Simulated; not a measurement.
Band table of C (diamond type)

```
CELL_PARAMETERS angstrom
0.00000 1.65250 1.65250
1.65250 0.00000 1.65250
1.65250 1.65250 0.00000
ATOMIC_POSITIONS crystal
C 0.87500 0.87500 0.87500
C 0.12500 0.12500 0.12500
```

The cell comes from a relaxation on PAW files under the same functional, begun from a prototype that needn't be the stable phase.

Level of theory: DFT with r²SCAN, scalar-relativistic, in the program; a Γ-centred 20×20×20 k mesh, Fermi–Dirac smearing of 0.08 eV, no spin polarisation. LAPW: all electrons, basis error target 1 meV/atom.

This run: volume at 0.8 of the series' base cell.

Path points, in fractions of the reciprocal vectors: Γ (0.000, 0.000, 0.000), X (0.500, 0.000, 0.500), U (0.625, 0.250, 0.625), K (0.375, 0.375, 0.750), L (0.500, 0.500, 0.500), W (0.500, 0.250, 0.750). The distance column jumps between branches of the path. Levels in eV from the valence-band top; bands 3 to 8, counted from the lowest band of the run. The gap is 4.91 eV, the pressure 150.1 GPa.

```
# k(1/Å) point b3 b4 b5 b6 b7 b8
0.000 Γ -26.08 0.00 0.00 0.00 6.52 6.52
0.238 - -25.91 -0.77 -0.77 -0.38 6.41 7.47
0.475 - -25.38 -2.34 -2.34 -1.46 6.10 9.55
0.713 - -24.51 -3.98 -3.98 -3.10 5.69 12.01
0.951 - -23.31 -5.44 -5.44 -5.19 5.30 12.09
1.188 - -21.77 -7.60 -6.63 -6.63 5.01 9.58
1.426 - -19.92 -10.20 -7.50 -7.50 4.91 7.70
1.663 - -17.78 -12.84 -8.03 -8.03 5.06 6.37
1.901 X -15.40 -15.40 -8.21 -8.21 5.52 5.52
1.985 - -15.39 -15.38 -8.33 -8.19 5.54 5.69
2.069 - -15.35 -15.32 -8.68 -8.13 5.59 6.18
2.153 - -15.29 -15.23 -9.21 -8.04 5.67 6.93
2.237 - -15.22 -15.09 -9.85 -7.90 5.79 7.90
2.321 - -15.14 -14.92 -10.54 -7.73 5.94 9.04
2.405 - -15.10 -14.71 -11.22 -7.53 6.13 10.31
2.489 - -15.15 -14.46 -11.81 -7.28 6.35 11.66
2.573 U -15.36 -14.18 -12.20 -7.01 6.60 13.08
3.737 K -15.36 -14.18 -12.20 -7.01 6.60 13.08
3.989 - -17.05 -13.10 -12.03 -6.01 7.53 15.96
4.242 - -19.24 -11.69 -10.82 -4.80 8.68 13.69
4.494 - -21.26 -9.97 -9.16 -3.51 9.88 11.62
4.746 - -22.97 -7.96 -7.19 -2.27 9.84 10.70
4.998 - -24.32 -5.71 -5.03 -1.25 8.41 10.53
5.250 - -25.30 -3.33 -2.82 -0.53 7.37 8.84
5.502 - -25.88 -1.11 -0.89 -0.13 6.74 7.27
5.754 Γ -26.08 0.00 0.00 0.00 6.52 6.52
5.960 - -25.95 -0.95 -0.26 -0.26 6.86 6.86
6.165 - -25.56 -3.08 -0.88 -0.88 7.68 7.68
6.371 - -24.91 -5.60 -1.61 -1.61 8.61 8.61
6.577 - -24.00 -8.23 -2.30 -2.30 9.35 9.35
6.783 - -22.84 -10.81 -2.87 -2.87 9.76 9.76
6.989 - -21.45 -13.25 -3.29 -3.29 9.89 9.89
7.194 - -19.87 -15.48 -3.55 -3.55 9.88 9.88
7.400 L -18.67 -16.89 -3.63 -3.63 9.87 9.87
7.568 - -18.60 -16.80 -4.02 -3.80 9.76 10.17
7.736 - -18.37 -16.55 -5.02 -4.31 9.54 10.80
7.904 - -17.99 -16.13 -6.37 -5.11 9.42 11.40
8.072 - -17.47 -15.56 -7.85 -6.16 9.54 11.92
8.240 - -16.80 -14.86 -9.31 -7.37 9.94 12.41
8.409 - -16.00 -14.12 -10.60 -8.64 10.61 12.82
8.577 - -15.10 -13.69 -11.35 -9.88 11.47 12.91
8.745 W -14.19 -14.19 -10.93 -10.93 12.37 12.37
8.863 - -14.26 -14.26 -10.81 -10.81 11.80 11.80
8.982 - -14.44 -14.44 -10.49 -10.49 10.63 10.63
9.101 - -14.68 -14.68 -10.03 -10.03 9.35 9.35
9.220 - -14.92 -14.92 -9.53 -9.53 8.13 8.13
9.339 - -15.12 -15.12 -9.03 -9.03 7.07 7.07
9.457 - -15.27 -15.27 -8.60 -8.60 6.24 6.24
9.576 - -15.37 -15.37 -8.32 -8.32 5.71 5.71
9.695 X -15.40 -15.40 -8.21 -8.21 5.52 5.52
```

Timing: the run behind this (2 atoms in its input) needed 15 s (wall time) on one thread of Arm Neoverse V2, with a peak memory of 0.37 GiB. Launch command: `dft run input.yaml --threads 1 --pin off --max-ram 2048MiB --backend cpu --events-out ev --progress --plain --runs-dir out`. The host was shared, and the program was a development build.
